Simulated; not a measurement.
## What DFT gives for MnH$_{2}$O

```xyz
4
Lattice="1.6378 2.8118 -0.0248 -1.5717 2.7736 -0.0084 -0.0226 -0.0265 4.3980" Properties=species:S:1:pos:R:3 pbc="T T T"
Mn   -1.4717    2.7416    4.3765
O     0.0612    1.8891    1.0419
H    -0.0509    1.8725    2.0519
H     0.1208    3.6592    2.4644
```

Method: HSE06, collinear spin; PAW, plane waves to 420 eV, 6×6×4 Γ-centred mesh, fermi-dirac occupations (width 0.1 eV), atoms fixed.

Magnetic state (reached from a saved solution, and it need not be the lowest): Mn1 up.

**Electronic structure.** The gap is 1.13 eV, indirect or between spins (the least direct gap found is 2.81 eV).
**Moments.** Mn1 +4.72 μB of spin moment in Bader basins; net size 5.00 μB a cell.
**Band edges.** Within 0.7 eV of the edges, the states project mainly on H s (61 %) and O p (19 %) below the gap and on Mn d (62 %) above it.
**Forces.** The largest is on H4: 2.52 eV/Å, components (0.07, 0.09, 2.52). It makes 101° with the line to a nearest neighbour, H3 at 1.84 Å.
**Stress.** The pressure is -5.0 GPa (compression positive), so with the atoms held at these fractions the cell would first shrink; the forces are large, so a full relaxation may end otherwise. The principal stresses -16.7, -1.3, 3.1 GPa differ, so its shape would change too.

Origin: a cell with a point defect, so it need not be a known compound. Caveats: atoms or cell far from equilibrium; the exchange threshold is loose for a stress; the SCF threshold is loose for a stress.

The run behind this (4 atoms in its input) took 7.9 min of wall time on 2 threads (processor not recorded). The program was a development build.
